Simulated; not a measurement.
Theory: DFT PBE, scalar-relativistic, plane waves, PAW. Cutoff 420 eV, Γ-centred meshes of about 0.25 Å⁻¹ or finer for metals and 0.3 Å⁻¹ for insulators (2π included), Gaussian smearing. Collinear spin where magnetic atoms keep a moment.

These are static total energies at zero pressure.

Two relaxed structures of Fe2GeO3:

A. (ferromagnetic moments up to 3.1 μB)

```yaml
crystal:
  lattice:
    - [3.39495, 0.00000, 0.00000]
    - [-1.69748, 2.94011, 0.00000]
    - [0.00000, 0.00000, 7.60998]
  atoms:
    - { symbol: Fe, position: [0.33333, 0.66667, 0.35043] }
    - { symbol: Fe, position: [0.33333, 0.66667, 0.64957] }
    - { symbol: Ge, position: [0.00000, 0.00000, 0.00000] }
    - { symbol: O, position: [0.33333, 0.66667, 0.00000] }
    - { symbol: O, position: [0.00000, 0.00000, 0.26629] }
    - { symbol: O, position: [0.00000, 0.00000, 0.73371] }
```

B. (ferromagnetic moments up to 3.3 μB)

```yaml
crystal:
  lattice:
    - [3.66915, 0.00000, 0.00000]
    - [0.00000, 3.66915, 0.00000]
    - [0.00000, 0.00000, 5.70426]
  atoms:
    - { symbol: Fe, position: [0.50000, 0.50000, 0.85215] }
    - { symbol: Fe, position: [0.00000, 0.00000, 0.06716] }
    - { symbol: Ge, position: [0.00000, 0.00000, 0.48951] }
    - { symbol: O, position: [0.50000, 0.00000, 0.03069] }
    - { symbol: O, position: [0.00000, 0.50000, 0.03069] }
    - { symbol: O, position: [0.50000, 0.50000, 0.52979] }
```

Question: Which would you expect to be lower, and how large is the difference?

Answer: B is lower, by 29 meV/atom. A has space group P-6m2 (No. 187), 12.7 Å³/atom and no gap on its mesh; B has space group P4mm (No. 99), 12.8 Å³/atom and no gap. The shortest distance is 1.96 Å (Ge–O) in A and 1.84 Å (Fe–O) in B. In A, Fe has 3 O at 2.06 Å, 1 Fe at 2.28 Å and 1 O at 2.67 Å; Ge has 5 O at 1.96–2.03 Å; around O on a site of symmetry -6m2 lie 3 Ge at 1.96 Å and 2 Fe at 2.67 Å; 1 more site not described. In B, around Fe on its first site lie 1 O at 1.84 Å and 4 O at 2.10 Å; around Ge lie 1 Fe at 2.41 Å and 4 O at 2.60 Å; O on a site of symmetry 2mm is surrounded by 2 Fe at 1.85 Å and 2 Fe at 2.10 Å; 2 more sites not described. Both come from trial cells of a structure search, whose lowest cell (P-3m1, 11.5 Å³/atom) lies 37 meV/atom below the lower of the two.

The k mesh leaves some 4 meV/atom of noise in the energy of each metallic cell. No Hubbard U is applied to the open shell of Fe. The magnetic state reached may not be the lowest. In such compounds a missing gap is often an artefact of a semilocal functional without U, since the open shell pins the Fermi level. Cells relaxed within their symmetry can be saddle points. Some candidate types were left out of the draw beforehand, so a known form may be missing.

Cost: 3 of the runs behind this (PBE cell relaxation; inputs of 6 atoms) took 4.1 to 14 min of wall time each, on one thread of AMD EPYC 7R13 (Zen 3). Launch command: `dft run input.yaml --threads 1 --pin off --max-ram 2560MiB --backend cpu --events-out ev --progress --plain --runs-dir out`. The hosts were shared with other jobs. The program was a development build.
